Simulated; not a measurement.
This is a single-point calculation with the program on PtSSe (Janus 1T monolayer); the level of theory is LDA. The cell was relaxed beforehand with r2SCAN.

```yaml
crystal:
  lattice:
    - [3.61956372, 0.0, 0.0]
    - [-1.80978186, 3.1346341321, 0.0]
    - [0.0, 0.0, 29.8735123864]
  atoms:
    - { symbol: Pt, position: [0.0, 0.0, 0.3026626539] }
    - { symbol: S, position: [0.3333333333, 0.6666666667, 0.343450373] }
    - { symbol: Se, position: [0.6666666667, 0.3333333333, 0.2576976684] }
  periodic: [true, true, false]
kpoints:
  mp_grid: { grid: [12, 12, 1] }
  band_path:
    path:
      - [0.0, 0.0, 0.0]
      - [0.5, 0.0, 0.0]
      - [0.3333333333, 0.3333333333, 0.0]
      - [0.135417, 0.135417, 0.0]
      - [0.0, 0.234375, 0.0]
      - [0.2, 0.0, 0.0]
    npoints: 1
hamiltonian:
  xc: lda
scf:
  occupations: { method: fixed }
  n_extra_bands: 4
output:
  forces: true
  stress: true
  eigenvalues: true
  write_density: true
  write_potential: true
  elf: true
  volumetric_format: npy
```

In the abridged output below, numbers in square brackets stand for lines, or ends of lines, that were taken out.
```
scf.n_extra_bands = 4 over 20 filled bands (N_el = 40.0): the run solves 24 bands
Functional definition: SPW92
Crystal: 3 atoms, lattice volume = 338.945 Å³
Basis set: ecut = 420 eV, 6567 PW (Γ)
[1]
preconditioner: auto → Resta (q_TF=auto, 1.911 Å⁻¹)  ε∞=2.1  [insulator: Δε(μ)=1.473 eV  ℏωp=9.5 eV]
NSCF: frozen V_eff on 6 k-points
WARN: The output density's exchange-correlation potential varies sharply where the density is thin. Do not read a vacuum level from v_tot or v_xc, or from such a field of the output density. […]
Free energy (F): -18498.753531 eV
Fermi energy:    -6.203391 eV
--- Forces (eV/Å), atoms counted from 1 ---
[2]
--- 2D stress c σ (N/m, compression-positive) ---
[3]
--- Band table (eV; the first three rows and the last of 19) ---
  k-point 0: bands = […, -9.1141, -9.1141, -7.4113, -6.8283, -6.3058, -6.3058, -3.1014, -3.1014, -1.4129, -0.5840]
  k-point 1: bands = […, -9.2336, -9.1757, -7.6306, -6.8080, -6.2837, -6.2394, -3.5955, -3.2226, -1.1736, -0.2924]
  k-point 2: bands = […, -9.6526, -9.3000, -8.1011, -6.6319, -6.3120, -6.2125, -4.4289, -3.4456, -0.6545, 0.1059]
  k-point 18: bands = […, -9.8300, -9.5735, -8.8695, -8.4119, -7.1798, -6.9287, -4.5445, -4.0729, 0.1141, 2.1309]
```

Q: What stood in the gaps? They hold the forces, the stress, the symmetry found.

A:
```
[1]
Symmetry: 6 space group operations
Space group: P3m1 (ITA 156)
[2]
  atom   1  Pt      0.00000      0.00000      0.05023
  atom   2  S       0.00000      0.00000    -0.56503
  atom   3  Se      0.00000      0.00000      0.51397
[3]
       -2.402361       0.000000       0.000000
        0.000000      -2.402361       0.000000
        0.000000       0.000000       0.000000
  P = ½ c Tr σ = -2.4024 N/m
```

bands.tsv, columns around the gap (it counts bands from 0):
```tsv
# k_distance	band_15	band_16	band_17	band_18	band_19	band_20	band_21	band_22	band_23
# fermi_ev = -6.203391
# [0, 0, 0] at k_distance = 0.000000
# [0.5, 0, 0] at k_distance = 1.002220
# [0.3333333333, 0.3333333333, 0] at k_distance = 1.580852
# [0.135417, 0.135417, 0] at k_distance = 2.267976
# [0, 0.234375, 0] at k_distance = 2.511248
# [0.2, 0, 0] at k_distance = 2.950658
# levels_relative_to = fermi_ev
0.000	-2.911	-1.208	-0.625	-0.102	-0.102	3.102	3.102	4.791	5.619
1.002	-2.303	-2.282	-1.881	-1.868	-1.392	2.579	2.831	4.923	6.279
1.581	-3.370	-2.666	-2.209	-0.976	-0.725	1.659	2.130	6.317	8.334
2.268	-3.523	-2.138	-0.505	-0.368	0.012	1.765	2.130	6.039	6.726
2.511	-3.153	-2.147	-0.507	-0.286	-0.141	1.476	2.660	5.864	6.150
2.951	-3.135	-2.041	-0.414	-0.174	-0.051	1.552	2.695	5.769	6.271
```
In order the rows are Γ, M, K, K–Γ (0.59), Γ–M (0.47), Γ–M (0.40).

With LDA the valence top lies at K–Γ (0.59 of the way from K) and the conduction bottom at Γ–M (0.47 of the way from Γ), 1.46 eV higher; the smallest vertical gap, at Γ–M (0.40 of the way from Γ), is 1.60 eV. The gap is the least over the mesh and the extra points. With the atoms held, the mean in-plane stress is -2.40 N/m (compression positive). The largest force is 0.57 eV/Å.

Run as `dft run input.yaml --threads 2 --pin off --max-ram 20275MiB --backend cpu --events-out ev --progress --plain --runs-dir out`. Wall time 9.2 s on 2 threads of AMD EPYC 7R13 Processor (Zen 3) (shared host), load about 2.5 per core; peak host memory 0.74 GiB.

The cell comes from a prototype generator: it can be a known phase or a hypothetical one. Spin polarisation is off.

Spin-orbit coupling is left out, which matters wherever the heavy atoms make up the band edges.
